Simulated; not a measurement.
Molecular dynamics on a 2×2×1 supercell (16 atoms) of AlP (NiAs type), relaxed with r2SCAN. Forces come from PBE: a Nosé-Hoover thermostat at fixed volume, 100 K, steps of 2 fs. Computed, non-magnetic; the trajectory is short and the cell small, so nothing here is a converged average. The structure comes from a prototype and may be hypothetical.

```yaml
crystal:
  lattice:
    - [7.1971671645, 0.0, 0.0]
    - [-3.5985835822, 6.2329295997, 0.0]
    - [0.0, 0.0, 5.7012315952]
  atoms:
    - { symbol: Al, position: [0.0, 0.0, 0.0] }
    - { symbol: Al, position: [0.0, 0.0, 0.5] }
    - { symbol: P, position: [0.1666666667, 0.3333333333, 0.25] }
    - { symbol: P, position: [0.3333333333, 0.1666666667, 0.75] }
    - { symbol: Al, position: [0.0, 0.5, 0.0] }
    - { symbol: Al, position: [0.0, 0.5, 0.5] }
    - { symbol: P, position: [0.1666666667, 0.8333333333, 0.25] }
    - { symbol: P, position: [0.3333333333, 0.6666666667, 0.75] }
    - { symbol: Al, position: [0.5, 0.0, 0.0] }
    - { symbol: Al, position: [0.5, 0.0, 0.5] }
    - { symbol: P, position: [0.6666666667, 0.3333333333, 0.25] }
    - { symbol: P, position: [0.8333333333, 0.1666666667, 0.75] }
    - { symbol: Al, position: [0.5, 0.5, 0.0] }
    - { symbol: Al, position: [0.5, 0.5, 0.5] }
    - { symbol: P, position: [0.6666666667, 0.8333333333, 0.25] }
    - { symbol: P, position: [0.8333333333, 0.6666666667, 0.75] }
kpoints:
  mp_grid: { grid: [3, 3, 2] }
hamiltonian:
  xc: pbe
scf:
  occupations: { method: fermi_dirac, width: 0.02 }
md:
  ensemble: nvt_nose_hoover
  temperature: 100
  timestep: 2.0
  n_steps: 40
  initial_velocities: maxwell_boltzmann
  seed: 4935
```

Run as `dft run input.yaml --threads 4 --pin off --max-ram 3686MiB --backend cpu --events-out ev --progress --plain --runs-dir out`.

Problem. It ran on 4 threads of Arm Neoverse V2 (shared host), load about 0.8 per core. About how long did it take, and what peak of host memory did it reach?

Solution. About 64 s, with a peak of 0.63 GiB.

| step | t (fs) | T (K) | free energy F from step 0 (meV/atom) | kinetic energy (meV/atom) | largest force (eV/Å) |
| --- | --- | --- | --- | --- | --- |
| 0 | 0 | 100 | 0.0 | 12.1 | 0.00 |
| 1 | 2 | 99 | 0.1 | 12.0 | 0.08 |
| 2 | 4 | 97 | 0.4 | 11.8 | 0.16 |
| 3 | 6 | 93 | 0.8 | 11.3 | 0.24 |
| 4 | 8 | 88 | 1.4 | 10.7 | 0.31 |
| 5 | 10 | 82 | 2.1 | 10.0 | 0.39 |
| 6 | 12 | 76 | 3.0 | 9.2 | 0.45 |
| 7 | 14 | 68 | 3.9 | 8.3 | 0.51 |
| 8 | 16 | 61 | 4.8 | 7.4 | 0.57 |
| 9 | 18 | 53 | 5.7 | 6.5 | 0.61 |
| 10 | 20 | 47 | 6.5 | 5.7 | 0.64 |
| 11 | 22 | 41 | 7.2 | 5.0 | 0.66 |
| 12 | 24 | 36 | 7.8 | 4.4 | 0.69 |
| 13 | 26 | 33 | 8.2 | 4.0 | 0.71 |
| 14 | 28 | 31 | 8.5 | 3.8 | 0.72 |
| 15 | 30 | 30 | 8.6 | 3.7 | 0.72 |
| 16 | 32 | 31 | 8.5 | 3.7 | 0.70 |
| 17 | 34 | 32 | 8.3 | 3.9 | 0.68 |
| 18 | 36 | 35 | 8.1 | 4.2 | 0.65 |
| 19 | 38 | 38 | 7.8 | 4.5 | 0.60 |
| 20 | 40 | 41 | 7.4 | 4.9 | 0.55 |
| 21 | 42 | 44 | 7.1 | 5.3 | 0.49 |
| 22 | 44 | 47 | 6.7 | 5.7 | 0.44 |
| 23 | 46 | 50 | 6.4 | 6.0 | 0.41 |
| 24 | 48 | 52 | 6.2 | 6.3 | 0.38 |
| 25 | 50 | 54 | 6.0 | 6.6 | 0.39 |
| 26 | 52 | 56 | 5.9 | 6.7 | 0.43 |
| 27 | 54 | 56 | 5.9 | 6.8 | 0.47 |
| 28 | 56 | 57 | 5.9 | 6.9 | 0.50 |
| 29 | 58 | 57 | 6.0 | 6.9 | 0.53 |
| 30 | 60 | 56 | 6.1 | 6.8 | 0.56 |
| 31 | 62 | 56 | 6.3 | 6.7 | 0.58 |
| 32 | 64 | 55 | 6.4 | 6.7 | 0.60 |
| 33 | 66 | 54 | 6.6 | 6.6 | 0.61 |
| 34 | 68 | 53 | 6.8 | 6.5 | 0.61 |
| 35 | 70 | 53 | 6.9 | 6.4 | 0.61 |
| 36 | 72 | 52 | 7.1 | 6.3 | 0.61 |
| 37 | 74 | 52 | 7.2 | 6.3 | 0.63 |
| 38 | 76 | 52 | 7.3 | 6.3 | 0.64 |
| 39 | 78 | 51 | 7.5 | 6.2 | 0.65 |
| 40 | 80 | 51 | 7.5 | 6.2 | 0.64 |

The temperature starts at 100 K, is lowest at step 15 (30 K, 30 fs) and ends at 51 K. The thermostat hasn't had time to restore it. The atoms start on their lattice sites with kinetic energy alone, so much of it first passes into potential energy. By the last step the atoms have moved 0.08 Å in the root mean square, the drift of the whole cell taken out, 0.16 Å at most.

Positions (Å) and forces (eV/Å) at step 40:
```
Al   0.090  -0.008   0.020    -0.184   0.002   0.060
Al   0.011   0.027   2.906     0.001  -0.094  -0.115
P   -0.014   2.085   1.386     0.311  -0.028   0.185
P    1.836   1.024   4.277    -0.158   0.276  -0.064
Al  -1.827   3.108   0.021     0.079  -0.275  -0.033
Al  -1.838   3.091   2.874     0.045  -0.211   0.003
P   -1.777   5.097   1.436    -0.060   0.381   0.252
P   -0.010   4.117   4.236     0.012   0.254  -0.131
Al   3.550  -0.084   0.007     0.173   0.216  -0.011
Al   3.603  -0.009   2.855     0.070   0.056  -0.072
P    3.573   2.097   1.432    -0.298  -0.144   0.058
P    5.369   1.026   4.320     0.058  -0.171  -0.135
Al   1.756   3.193  -0.056     0.203  -0.419   0.068
Al   1.813   3.251   2.764     0.012  -0.494   0.179
P    1.829   5.248   1.394    -0.002   0.163   0.079
P    3.621   4.147   4.333    -0.261   0.489  -0.322
```
